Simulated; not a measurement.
# Thickness series of a TiC/GaN/TiC junction, part 3 of 6

How fast does the current through TiC/GaN/TiC fall with each added layer? Both electrodes are TiC rock salt(111); the barrier is GaN wurtzite(0001) (whole bilayers). In the first transport cell, after relaxation, the nearest pair of electrode and barrier is Ti–N at 2.04 Å, along the normal, at the lower face and Ti–Ga at 2.92 Å, at a slant, at the upper one. All share a net of side 3.22 Å, which strains the lower electrode by +5.2 % and the barrier by +0.0 %, against typed lattice constants near PBE's. The first steps treat the bulk electrodes alone.

PBE DFT, plane waves, PAW files (the session's first sound run).

So far. Step 3 (Relaxing the interfaces): The largest force component on a free atom ends at 0.029 eV/Å. The work functions of the outer faces are 6.00 and 5.74 eV.

The structure was built from a prototype and need not be the compound's stable phase.

### Step 4. Transmission over a wide range of energy

This step: PBE DFT, plane waves, PAW files; ballistic transmission by layer matching between semi-infinite leads.

System of this step: TiC/GaN/TiC. The cell holds 38 atoms: 16 Ti, 14 C, 4 N and 4 Ga. Its edges and angles: a = 3.220 Å, b = 3.220 Å, c = 60.057 Å, α = 90.0°, β = 90.0°, γ = 120.0°. Regions: left electrode, 15 atoms (8 Ti and 7 C); barrier, 8 atoms (4 N and 4 Ga); right electrode, 15 atoms (8 Ti and 7 C). Vacuum lies along c.

The relaxed core is set between ideal electrode layers (this cell holds 8 atomic planes between the electrodes; where that differs from the relaxed slab, whole periods were copied in or cut out without a new relaxation), which the solver continues as semi-infinite leads. A wide energy window on a coarse mesh (12×12) shows where the Fermi level lies against the barrier's bands; the projected density of states shows how far the metals' states reach in.

input.yaml

```yaml
crystal:
  lattice:
    - [3.22, 0.0, 0.0]
    - [-1.61, 2.7886018002, 0.0]
    - [0.0, 0.0, 60.0567161436]
  atoms:
    - { symbol: Ti, position: [0.33333333, 0.66666667, 0.1165564894] }
    - { symbol: C, position: [0.66666667, 0.33333333, 0.1367661938] }
    - { symbol: Ti, position: [0.0, 0.0, 0.1569758982] }
    - { symbol: C, position: [0.33333333, 0.66666667, 0.1771856026] }
    - { symbol: Ti, position: [0.66666667, 0.33333333, 0.1973953069] }
    - { symbol: C, position: [0.0, 0.0, 0.2176050113] }
    - { symbol: Ti, position: [0.33333333, 0.66666667, 0.2378147157] }
    - { symbol: C, position: [0.66666667, 0.33333333, 0.2580244201] }
    - { symbol: Ti, position: [0.0, 0.0, 0.2782341245] }
    - { symbol: C, position: [0.33333333, 0.66666667, 0.2984438288] }
    - { symbol: Ti, position: [0.66666667, 0.33333333, 0.3186535332] }
    - { symbol: C, position: [0.0, 0.0, 0.3388632376] }
    - { symbol: Ti, position: [0.33333333, 0.66666667, 0.359072942] }
    - { symbol: C, position: [0.66666667, 0.33333333, 0.3792826464] }
    - { symbol: Ti, position: [0.0, 0.0, 0.3924285233] }
    - { symbol: "N", position: [0.0, 0.0, 0.4263533774] }
    - { symbol: Ga, position: [0.33333333, 0.66666667, 0.4370695656] }
    - { symbol: "N", position: [0.33333333, 0.66666667, 0.4700237049] }
    - { symbol: Ga, position: [0.0, 0.0, 0.4807036607] }
    - { symbol: "N", position: [0.0, 0.0, 0.5136669943] }
    - { symbol: Ga, position: [0.33333333, 0.66666667, 0.5243763303] }
    - { symbol: "N", position: [0.33333333, 0.66666667, 0.557333842] }
    - { symbol: Ga, position: [0.0, 0.0, 0.5690280451] }
    - { symbol: Ti, position: [0.33333333, 0.66666667, 0.6064368212] }
    - { symbol: C, position: [0.66666667, 0.33333333, 0.6207173536] }
    - { symbol: Ti, position: [0.0, 0.0, 0.640927058] }
    - { symbol: C, position: [0.33333333, 0.66666667, 0.6611367624] }
    - { symbol: Ti, position: [0.66666667, 0.33333333, 0.6813464668] }
    - { symbol: C, position: [0.0, 0.0, 0.7015561712] }
    - { symbol: Ti, position: [0.33333333, 0.66666667, 0.7217658755] }
    - { symbol: C, position: [0.66666667, 0.33333333, 0.7419755799] }
    - { symbol: Ti, position: [0.0, 0.0, 0.7621852843] }
    - { symbol: C, position: [0.33333333, 0.66666667, 0.7823949887] }
    - { symbol: Ti, position: [0.66666667, 0.33333333, 0.8026046931] }
    - { symbol: C, position: [0.0, 0.0, 0.8228143974] }
    - { symbol: Ti, position: [0.33333333, 0.66666667, 0.8430241018] }
    - { symbol: C, position: [0.66666667, 0.33333333, 0.8632338062] }
    - { symbol: Ti, position: [0.0, 0.0, 0.8834435106] }
kpoints:
  mp_grid: { grid: [12, 12, 1] }
scf:
  occupations: { method: fermi_dirac, width: 0.1 }
  max_iter: 150
hamiltonian:
  xc: pbe
output:
  transmission:
    kmesh: [12, 12]
    e_range: [-3, 3]
    de: 0.1
    leads: [[6, 8], [30, 32]]
  dos: { projected: true, e_range: [-6, 5], de: 0.05 }
  write_potential: true
  write_density: true
  volumetric_format: npy
  elf: true
```

The run is started by

```console
$ dft run input.yaml --threads 4 --pin off --max-ram 12288MiB --backend cpu --events-out ev --progress --plain --runs-dir out
```

Numbers of over 12 decimals in the logs are rounded to 6 here.

The program printed:

```text
[...]
Crystal: 38 atoms, lattice volume = 539.267 Å³
Basis set: ecut = 420 eV, 10737 PW (Γ)
Bands: 198, of which v1, the nominal top of the filled ones, is band 160 counted from 1 (159 counted from 0)
Symmetry: 6 space group operations
[...]
k-points: 19 of 144 (time reversal used)
[...]
SCF iter   1: F=—  HF=-60198.708777 eV  |F-HF|=—  |Δ(HF+E_count)|=         —  Δρ=8.11e-3  dr2=2.54e1  ethr=1.77e-3  ⟨swp⟩=6.2  Hψ=15261  notcnv=0
[...]
SCF iter  12: F=-60198.607361 eV  HF=-60198.607361 eV  |F-HF|=1.22e-8  |Δ(HF+E_count)|=   4.80e-9  Δρ=7.35e-7  dr2=1.93e-8  ethr=3.13e-11  ⟨swp⟩=9.8  Hψ=9893  notcnv=0
SCF 1 converged in 12 iterations: F = -60198.607361 eV  dr2 = 1.93e-8
[...]
transmission: 97 of 931 steps passed
transmission: 187 of 931 steps passed
[...]
transmission: 931 of 931 steps passed
WARN: The output density's exchange-correlation potential varies sharply where the density is thin. Do not read a vacuum level from v_tot or v_xc, or from such a field of the output density. On a cell that repeats whose density bears no net charge and no dipole along the vacuum's axis use v_es (v_loc + v_h of the components); under efield.dipole_correction with no amplitude use v_es + v_field, which holds any externa [...]
SCF converged after 12 iterations
Free energy (F): -60198.607361 eV
[...]
Internal energy: -60198.112617 eV  (E = F + TS)
E sigma→0 (E₀):  -60198.359989 eV
Entropy (-TS):   -0.494743 eV (-13.020 meV/atom)
Fermi energy:    9.638752 eV
[...]
--- Band table (eV; the first three rows and the last of 19) ---
  k-point 0: bands = [... 156 lower, 9.7285, 9.9517, 9.9517, 9.9522, 9.9522, 10.1349, 10.2093, 10.2316, ... 34 higher]
  k-point 1: bands = [... 156 lower, 9.5503, 9.6421, 9.7453, 9.8792, 9.9248, 9.9430, 9.9643, 10.1700, ... 34 higher]
  k-point 2: bands = [... 156 lower, 9.3420, 9.3714, 9.4371, 9.5085, 9.5329, 9.9434, 9.9821, 10.0713, ... 34 higher]
  k-point 18: bands = [... 156 lower, 8.3523, 9.4867, 9.5538, 9.5539, 9.9657, 9.9659, 10.1730, 10.5232, ... 34 higher]
--- Transmission ---
  basis      : 85 plane waves across, 49 finite elements along
  points     : 19, standing for a mesh of 12 x 12
  energies   : 61 from -3.000000 to 3.000000 eV about the Fermi level, 0.100000 eV apart; the leads are filled to 0.000000 eV, and channels, transmission and decay are at 0.000000 eV
  crystal 0  : Ti1C1, at the sites [6, 8], period 2.4275 Å, over 16.99 Å; its Hamiltonian steps by up to 3.7 meV
    offset         : up to 0.0000 Å between an atom of the period and one for which it stands
    channels       : 4.791667e-1 a spin
    conductance    : none, the energies end too early or step too widely for 300 K: set another output.transmission.e_range or a lower de, or, where they end at an eighth of basis.ecutwfc, a higher one
    slowest decay  : 0.0636 /Å at (0.0833, 0.0833)
[...]
channels       : 4.791667e-1 a spin
[...]
slowest decay  : 0.0670 /Å at (0.0833, 0.0833)
  junction   : crystal 0 to crystal 1, 16.63 to 43.27 Å
    transmission   : 3.562518e-4 a spin
[...]
```

The job ended after 4 min (4 threads of Arm Neoverse V1, shared host; peak memory 3.7 GiB).

Numbers from this step:

```
free energy                                         : -60198.6074 eV
Fermi energy                                        : 9.639 eV
level to which the leads are filled                 : 0 eV from the Fermi level
transmission at the Fermi level (a spin, zone mean) : 3.56e-4
channels of the lower lead                          : 0.4792
channels of the upper lead                          : 0.4792
potential step in the lower lead                    : 3.7 meV
potential step in the upper lead                    : 6.3 meV
```

One spin. The transmission, zone mean by energy, zero at the Fermi level:

energy (eV), log10 transmission, zone mean and a bar from the least value:
```
    -3.00       -0.7 ##############################
    -2.80       -1.0 ############################
    -2.70       -1.2 #########################
    -2.60       -1.1 ###########################
    -2.40       -1.1 ##########################
    -2.30       -1.0 ###########################
    -2.10       -1.5 #######################
    -1.90       -2.8 ##########
    -1.60       -3.5 ###
    -1.30       -3.7 #
    -1.00       -3.2 ######
    -0.70       -3.3 #####
    -0.40       -3.6 ###
    -0.10       -3.9 
     0.00       -3.4 ####
     0.10       -3.2 ######
     0.40       -3.6 ###
     0.70       -2.7 ###########
     1.00       -2.3 ###############
     1.30       -1.7 ####################
     1.60       -2.5 #############
     1.90       -3.2 ######
     2.10       -1.9 ###################
     2.40       -2.3 ###############
     2.70       -1.8 ####################
     2.90       -1.2 #########################
     3.00       -1.6 ######################
```

One spin. The open channels, zone mean by energy, zero at the Fermi level:

| energy (eV) | lower lead | upper lead |
| --- | --- | --- |
| -3.00 | 1.23 | 1.31 |
| -2.80 | 1.5 | 1.5 |
| -2.60 | 1.67 | 1.71 |
| -2.40 | 1.75 | 1.75 |
| -2.20 | 2.02 | 2.02 |
| -2.00 | 2.19 | 2.19 |
| -1.80 | 1.90 | 1.90 |
| -1.60 | 1.77 | 1.77 |
| -1.30 | 1.38 | 1.38 |
| -1.10 | 1.21 | 1.21 |
| -0.90 | 1.08 | 1.08 |
| -0.70 | 0.833 | 0.833 |
| -0.50 | 0.667 | 0.667 |
| -0.30 | 0.396 | 0.396 |
| -0.10 | 0.438 | 0.396 |
| 0.00 | 0.479 | 0.479 |
| 0.10 | 0.438 | 0.438 |
| 0.30 | 0.583 | 0.583 |
| 0.50 | 0.819 | 0.819 |
| 0.70 | 1.01 | 1.01 |
| 0.90 | 1.14 | 1.14 |
| 1.10 | 1.17 | 1.26 |
| 1.30 | 1.30 | 1.30 |
| 1.60 | 1.42 | 1.42 |
| 1.80 | 1.59 | 1.59 |
| 2.00 | 1.72 | 1.81 |
| 2.20 | 1.89 | 1.97 |
| 2.40 | 1.93 | 1.93 |
| 2.60 | 2.08 | 2.08 |
| 2.80 | 1.87 | 1.87 |
| 3.00 | 1.31 | 1.31 |

Transmission over k1 and k2. At 0.0000 eV from the Fermi level; zeros and values more than six decades under the largest are shown at that floor.

log10 of the mean of each cell; the least values stand at a floor. Values, 12 rows by 12 columns:
```
-4.0 -8.2 -4.2 -8.2 -8.2 -4.2 -8.2 -4.0 -8.2 -8.2 -8.2 -8.2
-8.2 -4.2 -5.2 -5.6 -8.2 -5.6 -5.2 -4.2 -8.2 -8.2 -8.2 -8.2
-8.2 -8.2 -5.6 -4.5 -8.2 -8.2 -4.5 -5.6 -8.2 -8.2 -8.2 -8.2
-8.2 -8.2 -8.2 -8.2 -4.3 -8.2 -4.3 -8.2 -8.2 -8.2 -8.2 -8.2
-4.0 -4.2 -5.6 -8.2 -8.2 -2.2 -2.2 -8.2 -8.2 -5.6 -4.2 -4.0
-8.2 -8.2 -5.2 -4.5 -4.3 -2.2 -2.2 -2.2 -4.3 -4.5 -5.2 -8.2
-4.0 -4.0 -4.2 -5.6 -8.2 -8.2 -2.2 -2.2 -8.2 -8.2 -5.6 -4.2
-8.2 -8.2 -8.2 -8.2 -8.2 -8.2 -4.3 -8.2 -4.3 -8.2 -8.2 -8.2
-8.2 -8.2 -8.2 -8.2 -8.2 -5.6 -4.5 -8.2 -8.2 -4.5 -5.6 -8.2
-8.2 -8.2 -8.2 -8.2 -8.2 -4.2 -5.2 -5.6 -8.2 -5.6 -5.2 -4.2
-4.0 -8.2 -8.2 -8.2 -8.2 -4.0 -8.2 -4.2 -8.2 -8.2 -4.2 -8.2
-8.2 -4.0 -8.2 -8.2 -8.2 -4.0 -8.2 -4.0 -8.2 -8.2 -8.2 -4.0
```
Columns: k1 (b1) from -0.5 to 0.417; rows upwards: k2 (b2) from -0.5 to 0.417.

Open channels of the lower lead over k1 and k2. At 0.0000 eV from the Fermi level.

Ten even steps from '0' (0.00) to '9' (3.00):
```
303003030000
033303330000
003300330000
000030300000
333006600333
003336963330
333300660033
000000303000
000003300330
000003330333
300003030030
030003030003
```
Columns: k1 (b1) from -0.5 to 0.417; rows upwards: k2 (b2) from -0.5 to 0.417.

Projected DOS an atom over height of the atomic layer and energy from the Fermi level. Layers: Ti C Ti C Ti C Ti C Ti C Ti C Ti C Ti N Ga N Ga N Ga N Ga Ti C Ti C Ti C Ti C Ti C Ti C Ti C Ti; projections on atoms miss part of the total, and the computed bands can run out at the top of the range; a column is the mean of 3 neighbouring layers, the last of those left over.

Ten even steps from '_' (0.00 states/eV) to '@' (1.78 states/eV), each cell a mean:
```
%%----::==____--..==::==@@
++::--..--____==..::::::**
--..::..==____::..::::::==
..__....==____....______..
##......::____..::....::@@
##____..--____....____..@@
........______::..........
__......______::........__
::----::..____::::::::::..
::------..____..::------::
--******::....::==******--
++++++**==--::--++++++++**
##******--==------******##
--======****====%%====----
----::--++==----==::--::--
--==----==--::::==::------
----::--::--::::::----::--
::::....::--::::--..::::::
........::::..::::........
______..::::......________
________..::....__________
__________..______________
```
Columns: height of the atomic layer (Å) from 8.21 to 52.5 (not evenly spaced); rows upwards: energy from the Fermi level (eV) from -6 to 1.7.

ELF in the ca plane at fractional y = 0.000, with atoms of Ti and C and N and Ga within 0.2 Å of it. It is the smooth field of the valence electrons, not physical close to the nuclei.

Values, 5 rows by 16 columns, each cell a mean:
```
0.00 0.00 0.00 0.04 0.30 0.63 0.46 0.26 0.23 0.49 0.25 0.22 0.64 0.64 0.34 0.19
0.00 0.00 0.00 0.03 0.19 0.34 0.14 0.22 0.49 0.19 0.47 0.24 0.29 0.48 0.13 0.51
0.00 0.00 0.00 0.03 0.15 0.21 0.09 0.26 0.68 0.28 0.67 0.28 0.12 0.19 0.14 0.62
0.00 0.00 0.00 0.03 0.22 0.43 0.21 0.22 0.38 0.28 0.36 0.23 0.43 0.63 0.17 0.41
0.00 0.00 0.00 0.04 0.32 0.67 0.55 0.29 0.23 0.41 0.26 0.22 0.65 0.52 0.39 0.14
```
Columns run along c (16.0 Å, from fractional 0.00 to 0.27 of the cell), rows up along a (3.2 Å). Atoms in or near the plane, at fractional coordinates: Ti at (0.16, 0.00), C at (0.22, 0.00).

Valence density in the ca plane at fractional y = 0.000, with atoms of Ti and C and N and Ga within 0.2 Å of it. It is the smooth field of the valence electrons, not physical close to the nuclei.

Ten steps, logarithmic in the rise over the least value, from '0' (0 e/Å³) to '9' (33 e/Å³), each cell a mean:
```
76410000233321000367632345420001378522454210
43210000122211001134311123210000133211232100
11111111111111111111000011110001111000011100
00111111100001111111000000110001110000001100
00111111100001111111000001110001110000001100
21111000111111011122100112110000111100122100
65310000123321000245521234310000255312343200
76410000233321000367642355420001499622454310
```
Columns run along c (16.0 Å, from fractional 0.28 to 0.54 of the cell), rows up along a (3.2 Å). Atoms in or near the plane, at fractional coordinates: Ti at (0.28, 0.00), C at (0.34, 0.00), Ti at (0.39, 0.00), N at (0.43, 0.00), Ga at (0.48, 0.00), N at (0.51, 0.00).

Electrostatic potential energy in the ca plane at fractional y = 0.000, with atoms of Ti and C and N and Ga within 0.2 Å of it. With pseudopotentials it is smooth inside the atoms' cores, unlike the true potential.

Ten even steps from '0' (-41 eV) to '9' (12 eV), each cell a mean:
```
89999710389997322368301799986555685006999975
99999977899998644689877999998656899779999997
99988999988899888899998889999888999998899999
99877899987789999999998789999999999987899999
99877899987889999999998789999999999988899999
99999999998999866799998999999777899989999998
99999843699998533479635899997555797348999986
89999600289997322267200699986555683005999975
```
Columns run along c (16.0 Å, from fractional 0.30 to 0.56 of the cell; values clipped at the 3rd and 97th percentile), rows up along a (3.2 Å). Atoms in or near the plane, at fractional coordinates: C at (0.34, 0.00), Ti at (0.39, 0.00), N at (0.43, 0.00), Ga at (0.48, 0.00), N at (0.51, 0.00).

At the Fermi level the transmission is 3.6e-4, as a zone mean for one spin on this coarse mesh. At the Fermi level the layers of this cell's barrier hold from 0.0045 to 0.10 states an eV and atom. In the worse lead the potential repeats within 6.3 meV, which the program lets pass.

[end of part 3 of 6]

[Logs are printed without paths, hosts, clocks, repeated set-up lines and the standing remarks that a program may print on its own settings, such as how far it seeks lower states.]

[Hosts, paths, dates, database ids (printed as entryN), source tags and the programs' standing remarks are cut or masked in the printed files.]
